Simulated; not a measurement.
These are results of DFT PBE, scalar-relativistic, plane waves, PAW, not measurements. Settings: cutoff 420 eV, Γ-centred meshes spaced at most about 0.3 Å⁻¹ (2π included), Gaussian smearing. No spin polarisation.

These are static total energies at zero pressure.

Question: Which of these relaxed structures of NaHF₂ is the lowest in energy?
1.

```xyz
4
Lattice="1.7661 1.0197 4.6243 -1.7661 1.0197 4.6243 0.0000 -2.0393 4.6243" Properties=species:S:1:pos:R:3 pbc="T T T"
Na    0.0000    0.0000    6.9364
H     0.0000    0.0000    0.0000
F     0.0000    0.0000    1.1469
F     0.0000    0.0000   12.7259
```

2.

```xyz
8
Lattice="2.4903 -3.1859 0.0000 2.4903 3.1859 0.0000 -0.7328 0.0000 6.1494" Properties=species:S:1:pos:R:3 pbc="T T T"
Na    2.3071   -1.0072    1.5374
Na    1.9407    1.0072    4.6121
H     0.0000    0.0000    0.0000
H    -0.3664    0.0000    3.0747
F     3.9057    0.1968    0.3434
F     0.7085    0.1968    2.7313
F     0.3422   -0.1968    5.8061
F     3.5393   -0.1968    3.4181
```

Answer: 1. The other, cell 2, lies 43 meV/atom higher. Forms: cell 1 R-3m; cell 2 C2/c. Counting F or H atoms around Na (for each partner element, those within 1.25 times its shortest distance or 1.15 times the sum of covalent radii, where it is the nearest in units of that sum or under 1.3): cell 1 has Na 6; cell 2 has Na 6. Origin: cell 1, reached from a cell as deposited in COD, among other starts; cell 2, invented, then shaken at random and relaxed again.

With hydrogen, zero-point motion can shift such differences by 10 meV/atom or more. Cells relaxed within their symmetry can be saddle points. Some candidate types were left out of the draw beforehand, so a known form may be missing.
